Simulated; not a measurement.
A Ca vacancy and an O vacancy, 7.15 Å apart on the ideal sites in rocksalt CaO, 62 atoms, charge 0

All numbers come from an electronic-structure code (PAW, plane waves, no spin–orbit coupling) at the single k point (¼, ¼, ¼) without its symmetry partners. The atoms were relaxed with PBEsol in a fixed cell; other functionals are single points on those atoms unless said otherwise. The valence top and gap of the host come from its small cell on a dense mesh, with the band extrema sought between the mesh points, lined up by the mean potential, PBEsol gap 3.54 eV, HSE06 gap 5.31 eV, r²SCAN gap 4.19 eV.

Cell: a = 9.535 Å, b = 9.535 Å, c = 9.535 Å, α = 90.00°, β = 90.00°, γ = 90.00°.

Nearest atoms after relaxation, from the placed atom (for vacancies from the middle of the vacant sites): O at 1.19 Å, Ca at 1.20 Å, Ca at 2.64 Å, Ca at 2.64 Å, O at 2.65 Å, O at 2.65 Å, Ca at 2.66 Å, O at 2.66 Å.

Chemical potentials μ are those of reference phases of the elements at zero temperature by the same functional (the usual solids, diamond for C, grey Sn, and the molecules H2, N2, O2, F2, Cl2, Br2 and S8).

```csv
functional,E(defect) − E(host) − Σ nμ + q·E_VBM (eV),monopole (eV),alignment (eV),formation energy at E_F = VBM (eV),moment (μB),"wall time, shared host"
PBEsol,10.91,0.00,0.00,10.91,0 (no spin),4.6 s on NVIDIA GB200 (relaxation)
HSE06,11.06,0.00,0.00,11.06,0 (no spin),14 s on NVIDIA GB200
r²SCAN,11.66,0.00,0.00,11.66,0 (no spin),4.2 s on NVIDIA GB200
```

HSE06 one-electron levels near the gap (the ten most localised at most), from the host's valence top:

| level (eV) | spin | filling | atoms sharing it | element of the atom with most weight |
| --- | --- | --- | --- | --- |
| 0.11 | both | 2.00 | 6.8 | O |
| 0.16 | both | 2.00 | 5.8 | O |
| 3.10 | both | 0.00 | 9.5 | Ca |

r²SCAN one-electron levels near the gap (the ten most localised at most), from the host's valence top:

```
level (eV)  spin  filling  atoms sharing it  element of the atom with most weight
     -0.29  both     2.00              10.1                                     O
      0.11  both     2.00               6.7                                     O
      0.17  both     2.00               5.7                                     O
      2.12  both     0.00               9.6                                    Ca
```

All elements are taken at their own reference at once; growth conditions shift these energies, within the limits that competing phases set.

One k point and a cell of this size can leave errors of several tenths of an eV in such numbers.
